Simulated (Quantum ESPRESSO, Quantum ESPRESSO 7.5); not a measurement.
## black arsenene, 2 layers, AB stacking, stepped through the field along the normal

Aim: how the results for black arsenene, 2 layers, AB stacking change with the field along the normal.

Calculated with Quantum ESPRESSO 7.5; plane-wave DFT, PBE, GBRV ultrasoft pseudopotentials (geometry by pw.x at PBE-D3(BJ), GBRV ultrasoft).

## Step 1: Set-up

The cell holds 8 atoms: 8 As. Its edges and angles: a = 4.750 Å, b = 3.680 Å, c = 25.160 Å, α = 90.0°, β = 90.0°, γ = 90.0°. It derives from As. Vacuum lies along c.

Set-up: Cell and atoms are relaxed without a field with a D3(BJ) correction and then held. Sawtooth field with dipole correction, 17 Å of vacuum in the starting cell, Fermi-Dirac smearing of 0.002 Ry; bands along a path at each field.

Members -0.05, 0.1, -0.1, 0.2, -0.2, 0.3 and -0.3 took the same steps and show in the table alone.

This sheet is a model structure: its symmetry is held, and its stability is not tested here.

## Step 2: Relaxing cell and ions of the reference

What the set-up leaves free in this member is relaxed.

The input, ref.relax.in:

```
&control
  prefix = 'ref.relax'
  outdir = './out'
  pseudo_dir = './pseudo'
  nstep = 80
  forc_conv_thr = 0.0004
  calculation = 'vc-relax'
  etot_conv_thr = 1e-06
/
&system
  ibrav = 0
  nat = 8
  ntyp = 1
  ecutwfc = 50
  ecutrho = 250
  vdw_corr = 'grimme-d3'
  dftd3_version = 4
  occupations = 'smearing'
  smearing = 'fd'
  degauss = 0.004
/
&electrons
  conv_thr = 1e-09
  mixing_beta = 0.4
  electron_maxstep = 120
  mixing_mode = 'plain'
/
&ions
/
&cell
  cell_dofree = '2Dxy'
  press_conv_thr = 0.3
/
ATOMIC_SPECIES
  As  74.9216  as_pbe_v1.uspp.F.UPF
CELL_PARAMETERS angstrom
  4.75000000000000 0.00000000000000 0.00000000000000
  0.00000000000000 3.68000000000000 0.00000000000000
  0.00000000000000 0.00000000000000 25.16000000000000
ATOMIC_POSITIONS crystal
  As  0.090000000000 0.000000000000 0.337837837838
  As  0.410000000000 0.500000000000 0.341812400636
  As  0.590000000000 0.500000000000 0.432432432432
  As  0.910000000000 0.000000000000 0.436406995231
  As  0.090000000000 0.500000000000 0.563593004769
  As  0.410000000000 0.000000000000 0.567567567568
  As  0.590000000000 0.000000000000 0.658187599364
  As  0.910000000000 0.500000000000 0.662162162162
K_POINTS automatic
  8 8 1 0 0 0
```

Started as:

```
> OMP_NUM_THREADS=1 mpirun -n 4 pw.x -nk 4 -in ref.relax.in > ref.relax.out
```

The program printed:

```text
Program PWSCF v.7.5 starts
[citation notice left out]

     Parallel version (MPI & OpenMP), running on       4 processor cores
     Number of MPI processes:                 4
     Threads/MPI process:                     1

     MPI processes distributed on     1 nodes
[...]
Current dimensions of program PWSCF are:
     Max number of different atomic species (ntypx) = 10
     Max number of k-points (npk) =  40000
     Max angular momentum in pseudopotentials (lmaxx) =  4
     Message from routine setup:
     using ibrav=0 with symmetry is DISCOURAGED, use correct ibrav instead

     K-points division:     npool     =       4
     Subspace diagonalization in iterative solution of the eigenvalue problem:
     a serial algorithm will be used

     G-vector sticks info
     --------------------
     sticks:   dense  smooth     PW     G-vecs:    dense   smooth      PW
     Sum        1247     999    289               198273   141861   22383

     Using Slab Decomposition

     bravais-lattice index     =            0
     lattice parameter (alat)  =       8.9762  a.u.
     unit-cell volume          =    2967.8959 (a.u.)^3
     number of atoms/cell      =            8
     number of atomic types    =            1
     number of electrons       =        40.00
     number of Kohn-Sham states=           24
     kinetic-energy cutoff     =      50.0000  Ry
     charge density cutoff     =     250.0000  Ry
     scf convergence threshold =      1.0E-09
     mixing beta               =       0.4000
     number of iterations used =            8  plain     mixing
     energy convergence thresh.=      1.0E-06
     force convergence thresh. =      4.0E-04
     press convergence thresh. =      3.0E-01
     Exchange-correlation= SLA  PW   PBE  PBE
                           (   1   4   3   4   0   0   0)
     nstep                     =           80

     celldm(1)=   8.976199  celldm(2)=   0.000000  celldm(3)=   0.000000
     celldm(4)=   0.000000  celldm(5)=   0.000000  celldm(6)=   0.000000

     crystal axes: (cart. coord. in units of alat)
               a(1) = (   1.000000   0.000000   0.000000 )
               a(2) = (   0.000000   0.774737   0.000000 )
               a(3) = (   0.000000   0.000000   5.296842 )

     reciprocal axes: (cart. coord. in units 2 pi/alat)
               b(1) = (  1.000000  0.000000  0.000000 )
               b(2) = (  0.000000  1.290761  0.000000 )
               b(3) = (  0.000000  0.000000  0.188792 )

     PseudoPot. # 1 for As read from file:
     ./pseudo/as_pbe_v1.uspp.F.UPF
     Pseudo is Ultrasoft + core correction, Zval =  5.0
     Generated by new atomic code, or converted to UPF format
     Using radial grid of  875 points,  6 beta functions with:
                l(1) =   0
                l(2) =   0
                l(3) =   1
                l(4) =   1
                l(5) =   2
                l(6) =   2
     Q(r) pseudized with  8 coefficients,  rinner =    1.300   1.300   1.300
                                                       1.300   1.300

     atomic species   valence    mass     pseudopotential
     As                5.00    74.92160     As( 1.00)

      4 Sym. Ops., with inversion, found ( 2 have fractional translation)

   Cartesian axes

     site n.     atom                  positions (alat units)
         1        As     tau(   1) = (   0.0900000   0.0000000   1.7894737  )
         2        As     tau(   2) = (   0.4100000   0.3873684   1.8105263  )
         3        As     tau(   3) = (   0.5900000   0.3873684   2.2905263  )
         4        As     tau(   4) = (   0.9100000   0.0000000   2.3115789  )
         5        As     tau(   5) = (   0.0900000   0.3873684   2.9852632  )
         6        As     tau(   6) = (   0.4100000   0.0000000   3.0063158  )
         7        As     tau(   7) = (   0.5900000   0.0000000   3.4863158  )
         8        As     tau(   8) = (   0.9100000   0.3873684   3.5073684  )

     --------------------------------------------
     DFT-D3 Dispersion Correction (3-body terms):
     --------------------------------------------
       Reference C6 values for interpolation:

         atom   Coordination number   C6
         As         0.000           525.90
         As         0.989           508.38
         As         1.979           482.50
         As         2.971           448.57

       Values used:

         atom   Coordination number  R0_AB[au]  C6      C8
         As         3.352            3.461    448.60  34552.44
         As         3.404            3.461    448.59  34551.61
         As         3.502            3.461    448.58  34550.75
         As         3.488            3.461    448.58  34550.83
         As         3.488            3.461    448.58  34550.83
         As         3.502            3.461    448.58  34550.75
         As         3.404            3.461    448.59  34551.61
         As         3.352            3.461    448.60  34552.44

         Molecular C6 ( Ry / a.u.^6 ) =     28709.66

     number of k points=    25  Fermi-Dirac smearing, width (Ry)=  0.0040
                       cart. coord. in units 2pi/alat
        k(    1) = (   0.0000000   0.0000000   0.0000000), wk =   0.0312500
        k(    2) = (   0.0000000   0.1613451   0.0000000), wk =   0.0625000
        k(    3) = (   0.0000000   0.3226902   0.0000000), wk =   0.0625000
        k(    4) = (   0.0000000   0.4840353   0.0000000), wk =   0.0625000
        k(    5) = (   0.0000000  -0.6453804   0.0000000), wk =   0.0312500
        k(    6) = (   0.1250000   0.0000000   0.0000000), wk =   0.0625000
        k(    7) = (   0.1250000   0.1613451   0.0000000), wk =   0.1250000
        k(    8) = (   0.1250000   0.3226902   0.0000000), wk =   0.1250000
        k(    9) = (   0.1250000   0.4840353   0.0000000), wk =   0.1250000
        k(   10) = (   0.1250000  -0.6453804   0.0000000), wk =   0.0625000
[...]
k(   25) = (  -0.5000000  -0.6453804   0.0000000), wk =   0.0312500

     Dense  grid:   198273 G-vectors     FFT dimensions: (  45,  36, 240)

     Smooth grid:   141861 G-vectors     FFT dimensions: (  45,  32, 216)

     Estimated max dynamical RAM per process >     360.96 MB

     Estimated total dynamical RAM >       1.27 GB

     Initial potential from superposition of free atoms

     starting charge      39.9980, renormalised to      40.0000

     negative rho (up, down):  2.053E-04 0.000E+00
     Starting wfcs are   32 randomized atomic wfcs

     total cpu time spent up to now is        3.6 secs

     per-process dynamical memory:   174.9 Mb

     Self-consistent Calculation

[...]
!    total energy              =    -322.32660382 Ry
     estimated scf accuracy    <          2.1E-10 Ry
     smearing contrib. (-TS)   =      -0.00001397 Ry
     internal energy E=F+TS    =    -322.32658985 Ry

     The total energy is F=E-TS. E is the sum of the following terms:
     one-electron contribution =    -800.40805045 Ry
     hartree contribution      =     410.84977778 Ry
     xc contribution           =    -252.08661811 Ry
     ewald contribution        =     319.48827448 Ry
     DFT-D3 Dispersion         =      -0.16997355 Ry

     convergence has been achieved in  15 iterations

     negative rho (up, down):  2.284E-04 0.000E+00

     Forces acting on atoms (cartesian axes, Ry/au):

     atom    1 type  1   force =    -0.00986853    0.00000000    0.01004217
     atom    2 type  1   force =     0.01017502    0.00000000   -0.00996895
     atom    3 type  1   force =    -0.01004770    0.00000000    0.01426290
     atom    4 type  1   force =     0.00954236    0.00000000   -0.00555500
     atom    5 type  1   force =    -0.00954236   -0.00000000    0.00555500
     atom    6 type  1   force =     0.01004770    0.00000000   -0.01426290
     atom    7 type  1   force =    -0.01017502    0.00000000    0.00996895
     atom    8 type  1   force =     0.00986853    0.00000000   -0.01004217

     Total force =     0.040680     Total SCF correction =     0.000039

     Computing stress (Cartesian axis) and pressure

     negative rho (up, down):  2.284E-04 0.000E+00
          total   stress  (Ry/bohr**3)                   (kbar)     P=       -4.44
  -0.00002715   0.00000000   0.00000023           -3.99        0.00        0.03
   0.00000000  -0.00004304   0.00000000            0.00       -6.33        0.00
   0.00000023   0.00000000  -0.00002026            0.03        0.00       -2.98

     Energy error            =      1.7E-02 Ry
     Gradient error          =      1.4E-02 Ry/Bohr
     Cell gradient error     =      6.3E+00 kbar

     number of scf cycles    =   3
     number of bfgs steps    =   2

     enthalpy           old  =    -322.3092000318 Ry
     enthalpy           new  =    -322.3266038205 Ry

     CASE: enthalpy          _new < enthalpy          _old

     new trust radius        =       0.0437708848 bohr
     new conv_thr            =       0.0000000004 Ry

     new unit-cell volume =   2996.77135 a.u.^3 (   444.07570 Ang^3 )
     density =      2.24124 g/cm^3

CELL_PARAMETERS (angstrom)
   4.787064713   0.000000000   0.000000000
   0.000000000   3.687033402   0.000000000
   0.000000000   0.000000000  25.160000000

ATOMIC_POSITIONS (crystal)
As               0.0722658459        0.0000000000        0.3396079621
As               0.4280536364        0.5000000000        0.3398176133
As               0.5716267776        0.5000000000        0.4348361487
As               0.9278146879       -0.0000000000        0.4350888617
As               0.0721853121        0.5000000000        0.5649111383
As               0.4283732224        0.0000000000        0.5651638513
As               0.5719463636        0.0000000000        0.6601823867
As               0.9277341541        0.5000000000        0.6603920379

[...]
NEW-OLD atomic charge density approx. for the potential
     New effective cutoffs (rho, wfc):  249.53   49.99

     negative rho (up, down):  2.570E-04 0.000E+00

     total cpu time spent up to now is      377.7 secs

     per-process dynamical memory:   193.2 Mb

[...]
!    total energy              =    -322.32925190 Ry
[...]
Total force =     0.009453     Total SCF correction =     0.000008
[...]
number of bfgs steps    =   3
[...]
new trust radius        =       0.0197365813 bohr
[...]
!    total energy              =    -322.32998874 Ry
[...]
Total force =     0.007764     Total SCF correction =     0.000008
[...]
number of bfgs steps    =   4
[...]
new trust radius        =       0.0217104831 bohr
[...]
!    total energy              =    -322.33061642 Ry
[...]
Total force =     0.008930     Total SCF correction =     0.000016
[...]
number of bfgs steps    =   5
[...]
new trust radius        =       0.0325701610 bohr
[...]
!    total energy              =    -322.33946034 Ry
[...]
Total force =     0.001845     Total SCF correction =     0.000006
[...]
number of bfgs steps    =  26
[...]
new trust radius        =       0.0104007539 bohr
[...]
iteration #  9     ecut=    50.00 Ry     beta= 0.40
[...]
negative rho (up, down):  2.100E-04 0.000E+00

[...]
End of self-consistent calculation

          k = 0.0000 0.0000 0.0000 ( 17701 PWs)   bands (ev):

   -14.0042 -13.7880 -11.8755 -11.4215  -8.6467  -8.5716  -5.7275  -5.4855
    -5.0137  -4.1258  -3.5258  -3.3530  -2.9463  -2.7154  -1.5297  -1.5036
    -1.3136  -0.9624  -0.0186   0.4980   0.6987   2.1373   2.4002   2.4365

          k = 0.0000 0.1589 0.0000 ( 17711 PWs)   bands (ev):

   -13.8577 -13.6434 -11.7224 -11.2705  -8.8801  -8.8462  -6.0036  -5.9166
    -4.8738  -3.9899  -3.3808  -3.2217  -3.1876  -3.0187  -1.4715  -1.4157
    -1.4100  -1.3922  -0.0181   0.3408   0.8346   2.2167   2.9538   3.1747

          k = 0.0000 0.3178 0.0000 ( 17678 PWs)   bands (ev):

   -13.4232 -13.2152 -11.2663 -10.8215  -9.6248  -9.5703  -6.9930  -6.8206
    -4.4665  -3.6000  -3.3908  -3.3134  -2.9589  -2.8481  -1.7995  -1.5154
    -1.1597  -1.1463  -0.3010  -0.3009   1.1931   1.4931   1.9290   2.7129

          k = 0.0000 0.4766 0.0000 ( 17750 PWs)   bands (ev):

   -12.7176 -12.5224 -10.6925 -10.5644 -10.5187 -10.0892  -8.2862  -7.9588
    -3.8465  -3.2387  -3.1438  -3.0445  -2.3180  -2.3160  -1.7924  -1.4448
    -1.2128  -1.1827  -1.1336  -0.8937   0.9647   1.2095   1.7585   1.8399

          k = 0.0000-0.6355 0.0000 ( 17752 PWs)   bands (ev):

   -11.7798 -11.7798 -11.6082 -11.6082  -9.5059  -9.5059  -9.1084  -9.1084
    -3.2443  -3.2443  -2.7714  -2.7714  -1.8659  -1.8659  -1.6373  -1.6373
    -1.5790  -1.5790  -1.4398  -1.4398   1.5206   1.5206   1.5411   1.5411

          k = 0.1356 0.0000 0.0000 ( 17696 PWs)   bands (ev):

   -13.9098 -13.6971 -11.8524 -11.4467  -8.8304  -8.8037  -6.2820  -5.9717
    -4.7822  -3.7541  -3.2067  -3.0446  -2.8484  -2.6219  -1.2720  -1.1510
    -1.1499  -0.9472  -0.3793   0.1722   0.9470   2.3828   2.5226   2.5907

[...]
the Fermi energy is     0.7344 ev

!    total energy              =    -322.33946913 Ry
     estimated scf accuracy    <          4.3E-12 Ry
     smearing contrib. (-TS)   =      -0.00053217 Ry
     internal energy E=F+TS    =    -322.33893696 Ry

     The total energy is F=E-TS. E is the sum of the following terms:
     one-electron contribution =    -900.96230273 Ry
     hartree contribution      =     461.77859162 Ry
     xc contribution           =    -252.20769460 Ry
     ewald contribution        =     369.24086662 Ry
     DFT-D3 Dispersion         =      -0.18839787 Ry

     convergence has been achieved in   9 iterations

     negative rho (up, down):  2.100E-04 0.000E+00

     Forces acting on atoms (cartesian axes, Ry/au):

     atom    1 type  1   force =     0.00003901    0.00000000   -0.00039863
     atom    2 type  1   force =    -0.00015794    0.00000000   -0.00067921
     atom    3 type  1   force =    -0.00020555    0.00000000    0.00092438
     atom    4 type  1   force =     0.00032810    0.00000000    0.00065519
     atom    5 type  1   force =    -0.00032810    0.00000000   -0.00065519
     atom    6 type  1   force =     0.00020555    0.00000000   -0.00092438
     atom    7 type  1   force =     0.00015794    0.00000000    0.00067921
     atom    8 type  1
```

Run time: 54 min. Hardware: 4 MPI ranks of Arm Neoverse V1, shared host; peak memory 1.4 GiB.

The steps of the relaxation (22 of 33):

| step | energy less that of the first step (eV) | largest force (eV/Å) | volume (Å³) |
| --- | --- | --- | --- |
| 1 | 0.0000 | 1.9424 | 439.80 |
| 3 | -0.7078 | 0.4486 | 444.71 |
| 4 | -0.7438 | 0.1476 | 444.08 |
| 6 | -0.7624 | 0.1296 | 440.85 |
| 7 | -0.7734 | 0.1456 | 438.49 |
| 9 | -0.8007 | 0.1629 | 430.26 |
| 10 | -0.8112 | 0.1606 | 423.54 |
| 12 | -0.8217 | 0.0862 | 420.47 |
| 13 | -0.8309 | 0.0865 | 418.87 |
| 15 | -0.8540 | 0.2330 | 414.11 |
| 16 | -0.8645 | 0.2484 | 411.27 |
| 18 | -0.8806 | 0.0853 | 409.68 |
| 19 | -0.8822 | 0.0253 | 410.97 |
| 21 | -0.8823 | 0.0133 | 410.97 |
| 22 | -0.8824 | 0.0101 | 410.93 |
| 24 | -0.8824 | 0.0141 | 410.96 |
| 25 | -0.8825 | 0.0176 | 411.05 |
| 27 | -0.8827 | 0.0241 | 411.46 |
| 28 | -0.8828 | 0.0243 | 411.83 |
| 30 | -0.8830 | 0.0130 | 412.44 |
| 31 | -0.8830 | 0.0051 | 412.52 |
| 33 | -0.8808 | 0.0025 | 412.47 |

| cell as run | before | after | change |
| --- | --- | --- | --- |
| a (Å) | 4.750 | 4.390 | -7.6 % |
| b (Å) | 3.680 | 3.735 | +1.5 % |

The atoms that moved most (Å, along periodic axes as changes of fractional coordinates times the final cell, across vacuum about the mean position):

| atom | dx | dy | dz | length |
| --- | --- | --- | --- | --- |
| As6 | 0.140 | 0.000 | -0.206 | 0.249 |
| As3 | -0.140 | 0.000 | 0.206 | 0.249 |
| As1 | -0.140 | 0.000 | 0.153 | 0.207 |
| As8 | 0.140 | 0.000 | -0.153 | 0.207 |
| As5 | -0.138 | 0.000 | -0.106 | 0.174 |
| As4 | 0.138 | 0.000 | 0.106 | 0.174 |
| As2 | 0.141 | 0.000 | 0.053 | 0.150 |
| As7 | -0.141 | 0.000 | -0.053 | 0.150 |

Final coordinates:

```cif
data_structure
_symmetry_space_group_name_H-M 'P 1'
_symmetry_Int_Tables_number 1
_cell_length_a 4.3896
_cell_length_b 3.7347
_cell_length_c 25.1600
_cell_angle_alpha 90.000
_cell_angle_beta 90.000
_cell_angle_gamma 90.000
_cell_volume 412.47
loop_
_atom_site_label
_atom_site_type_symbol
_atom_site_fract_x
_atom_site_fract_y
_atom_site_fract_z
_atom_site_occupancy
As1 As 0.05814 0.00000 0.34393 1
As2 As 0.44201 0.50000 0.34393 1
As3 As 0.55818 0.50000 0.44061 1
As4 As 0.94140 0.00000 0.44062 1
As5 As 0.05860 0.50000 0.55938 1
As6 As 0.44182 0.00000 0.55939 1
As7 As 0.55799 0.00000 0.65607 1
As8 As 0.94186 0.50000 0.65607 1
```

 The last row is no step: it is a fresh SCF in the final cell with a new plane-wave basis, +2 meV from the row before.

This step gave:

* free energy: -4385.6498 eV
* energy at zero smearing: -4385.6463 eV
* Fermi energy: 0.723 eV

(Part 1 of 4 ends here.)

[Logs are printed without paths, hosts, clocks, repeated set-up lines and the standing remarks that a program may print on its own settings, such as how far it seeks lower states.]

[Hosts, paths, dates, database ids (printed as entryN), source tags and the programs' standing remarks are cut or masked in the printed files.]

[Maps of the electrostatic potential energy from the unnamed code leave out the sawtooth potential of an applied field or a dipole correction, so their vacuum need not be flat; planar profiles and work functions include it.]
